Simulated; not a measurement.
## CaAg₂Te₂ in 4 trial structures

CaAg₂Te₂ was placed in 4 structures, borrowed from other compounds or built from prototypes, and relaxed with PBEsol and then r2SCAN+rVV10 in a PAW code, symmetry kept. Energies are static, from a final single point; gaps are the least over its mesh and special points. All cells are spin-unpolarised, without nuclear motion, and some may be hypothetical.

| start | ends in | volume (Å³/atom) | energy, r2SCAN+rVV10 (meV/atom) | gap, r2SCAN+rVV10 (eV) | shaken (PBEsol) |
| --- | --- | --- | --- | --- | --- |
| BaCu2S2 type (No. 139) | I4/mmm | 25.83 | 0 | 0.50 | not tested |
| CaBe2N2 type (No. 140) | I4/mcm | 30.02 | 338 | metal | not tested |
| CaSi2Ni2 type (No. 139) | I4/mmm | 26.97 | 254 | metal | not tested |
| CaGa2P2 type (No. 194) | P6_3/mmc | 28.85 | 13 | 0.86 | not tested |

Energies count from the lowest cell; the last column tells what a randomly displaced small cell does when relaxed without symmetry, which tests only the distortions that fit it.

Of the symmetric cells the lowest is the one started from BaCu2S2 type (No. 139), which ends in I4/mmm (No. 139), 13 meV an atom below the next (CaGa2P2 type (No. 194)). Other structures, not tried here, could lie lower.

The cells in order of energy (the first three):
- BaCu2S2 type (No. 139): I4/mmm, 25.83 Å³ an atom. Ca is surrounded by 8 Te at 3.40 Å; Ag is surrounded by 4 Te at 2.91 Å and 4 Ag at 2.91 Å; Te is surrounded by 4 Ag at 2.91 Å and 4 Ca at 3.40 Å.
- CaGa2P2 type (No. 194): P6_3/mmc, 28.85 Å³ an atom. Ca is surrounded by 6 Te at 3.23 Å; Ag is surrounded by 3 Te at 2.74 Å; Te is surrounded by 3 Ag at 2.74 Å and 3 Ca at 3.23 Å.
- CaSi2Ni2 type (No. 139): I4/mmm, 26.97 Å³ an atom. Ca has 2 Ag at 3.03 Å and 8 Te at 3.54 Å; Ag has 1 Ag at 2.76 Å and 4 Te at 2.89 Å and 1 Ca at 3.03 Å; Te has 4 Ag at 2.89 Å and 4 Ca at 3.54 Å.

The lowest symmetric cell:
```
Ca Ag Te
1.0
    -2.06037    2.06037    7.60561
     2.06037   -2.06037    7.60561
     2.06037    2.06037   -7.60561
Ca Ag Te
1 2 2
Direct
  0.00000 0.00000 0.00000
  0.75000 0.25000 0.50000
  0.25000 0.75000 0.50000
  0.61472 0.61472 0.00000
  0.38528 0.38528 0.00000
```

Spin-orbit coupling is left out, which matters wherever the heavy atoms make up the band edges.

Wall time of the runs with 5 to 10 atoms in the input: r2SCAN+rVV10 single point (4 runs), 38 to 73 s each; PBEsol relaxation (4 runs), 44 to 86 s each; r2SCAN+rVV10 relaxation (4 runs), 65 s to 2.9 min each. They ran on 2 to 4 threads of Arm Neoverse V1 or Arm Neoverse V2. Launch command of the longest: `dft run input.yaml --threads 2 --pin off --max-ram 2211MiB --backend cpu --events-out ev --progress --plain --runs-dir out`. This isn't a like-for-like benchmark. The hosts were shared, and the program was a development build.
